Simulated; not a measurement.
A sheet of TiO2 under strain

A free-standing layer, 3 atoms in a cell of 2.977 × 2.977 Å at 120° (1T type), 1.94 Å between its outer nuclei, built from a prototype, its stability not tested in these runs. The program: PBE+D3(BJ), PAW, 420 eV, 12×12×1 mesh. It is strained by x per cent equally along both axes, atoms relaxed; y is the tensile stress along x per length. The small cell can't ripple, as a free sheet would under compression.

| x (%) | y (N/m) |
| --- | --- |
| -4.0 | ? |
| -2.0 | -4.43 |
| 0.0 | 0.01 |
| 2.0 | 3.76 |
| 4.0 | 6.93 |
| 7.0 | 10.71 |

**Question.** Fit y = c1 x + c2 x² to the other rows, give the stiffness, and predict the missing row.

**Answer.** Least squares on the rows shown. y = 2.041 x − 0.07352 x². The stiffness C11 + C12 is 100 c1 = 204 N/m, and the parabola would peak at x = 14 %, far outside the rows, so that is no strength. At x = -4.0 the fit asked for gives -9.34 N/m. The run gave -9.63 N/m, so the fit is 0.29 N/m too high, 1.4 % of the span of the series, against an rms of 0.04 N/m on the fitted rows. The row lies outside the fitted range. With a term in x³ added, a fit to the same known rows predicts -9.60 N/m, so most of the miss is curvature that the known rows already hold.

Wall time of the runs with 3 atoms in the input, where recorded: PBE+D3(BJ) cell relaxation, 5 s; PBE+D3(BJ) relaxation (5 runs), 6.2 to 7.8 s each. They ran on 2 threads of Intel Xeon 6975P-C (Granite Rapids). Each time covers all that its run computed. The hosts were shared with other jobs. The program was a development build.
